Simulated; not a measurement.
This NaHoTe2 structure is the end of a relaxation. The cell was found from a structure generator's guess, not taken from experiment.

The calculation used an electronic-structure code, DFT PBE, scalar-relativistic, plane waves, PAW, and for the lanthanide a 4f-in-core norm-conserving potential. Cutoff 690 eV, Γ-centred mesh, Gaussian smearing, no spin polarisation.

```
Na Ho Te
1.0
     3.46042   -5.76053    0.00000
     3.46042    5.76053    0.00000
     0.00000    0.00000    4.27363
Na Ho Te
1 1 2
Direct
  0.00000 0.00000 0.50000
  0.50000 0.50000 0.50000
  0.75040 0.24960 0.50000
  0.24960 0.75040 0.50000
```

Energies over the elements count from the elements' standard structures at the same level, with no fitted energy shifts.

Question: Find its symmetry and describe it.

Answer: Cmmm (No. 65). Conventional cell: a = 6.921 Å, b = 11.521 Å, c = 4.274 Å. Na is surrounded by 2 Te at 2.88 Å and 2 Ho at 3.46 Å; Ho has 2 Te at 2.88 Å and 2 Na at 3.46 Å; around Te lie 1 Na at 2.88 Å, 1 Ho at 2.88 Å and 2 Te at 3.46 Å.

Question: What is its formation energy per atom?

Answer: 0.00 eV/atom. The formation energy is too near zero to say whether this cell lies below the elements.

Question: Is it a metal?

Answer: Yes, bands cross the Fermi level on the 8×8×12 mesh.

The last run used an 8×8×12 mesh (in the run's order of axes) for its 4-atom cell and Gaussian smearing of 0.10 eV. For metals, differences of a few meV/atom aren't resolved. Spin–orbit coupling, which can matter for Te, is left out. The reference form of Te is held partly by dispersion forces, which this level lacks. Symmetry constrained the relaxation, so the result can be a saddle point. Another cell of NaHoTe2 relaxed alike, in R-3m, lies 1.32 eV/atom lower, so this cell isn't the stable form at this level.

The lanthanide is trivalent by construction, without f bands, f moments or other valences. The reference runs of the other elements, and any phases without the lanthanide, used 420 eV, which shifts energies against them by under 10 meV/atom. The lanthanide's reference is the lowest of its hcp, dhcp and fcc cells.

Wall-clock times with 4 atoms in the input, where recorded: PBE single point, 12 s; PBE cell relaxation (3 runs), 61 s to 9.5 min each. They ran on one thread of Intel Xeon at 2.7 GHz. Launch command: `dft run input.yaml --threads 1 --pin off --max-ram 2560MiB --backend cpu --events-out ev --progress --plain --runs-dir out`. This isn't a like-for-like benchmark. The hosts were shared, and the program was a development build.
